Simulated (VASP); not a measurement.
The system is CrBr2.

```
Cr Br
1.0
     1.96730    3.40746    0.00000
    -5.90190    3.40746    0.00000
     0.00000    0.00000    6.34732
Cr Br
2 4
Direct
  0.00000 0.00000 0.00000
  0.50000 0.50000 0.00000
  0.50000 0.16667 0.25200
  0.00000 0.66667 0.25200
  0.50000 0.83333 0.74800
  0.00000 0.33333 0.74800
```

Measurements of this composition are mostly on another form, of space group No. 12.

Base run:

```yaml
Program: VASP 6.6.1
Functional: r2SCAN
Potentials_or_basis: VASP PAW PBE potentials, release 64 (Cr_pv, Br)
Cutoff: 520 eV
k_mesh: 5 × 3 × 3
Occupations: gaussian, width 0.05 eV
Spin: collinear spin, antiferromagnetic start
Starting_moments: "[3.0, -3.0, 0.0, 0.0, 0.0, 0.0] μB"
Hubbard_terms: Cr d U = 8 eV
```

Its results: band gap on the k mesh 3.30 eV; pressure -1.2 GPa; net moment 0.00 μB per cell; site moments Cr +3.86, -3.86; Br +0.01, -0.01 μB; largest force 0.552 eV/Å.

Problem. The run is repeated on the same cell with these changes: hubbard terms from Cr d U = 8 eV to none. What comes out?

Solution. Band gap on the k mesh 0.17 eV; pressure -4.2 GPa; net moment 0.00 μB per cell; site moments Cr +3.75, -3.75; Br +0.04, -0.04 μB; largest force 0.998 eV/Å.

The U term pushes filled and empty states of the shell apart.

Caveats: the PAW data sets were made with another functional, which shifts forces and pressure a little; an odd mesh through Γ misses points on the zone boundary, where band edges often lie.

Wall time of the runs with 6 atoms in the input: r2SCAN single point, 6.4 min; r2SCAN+U single point, 9 min. They ran on one MPI rank of Intel Xeon 6975P-C (Granite Rapids). Launch command: `mpirun -np 1 vasp_std > vasp.out`. Each time covers all that its run computed. The hosts were shared with other jobs.
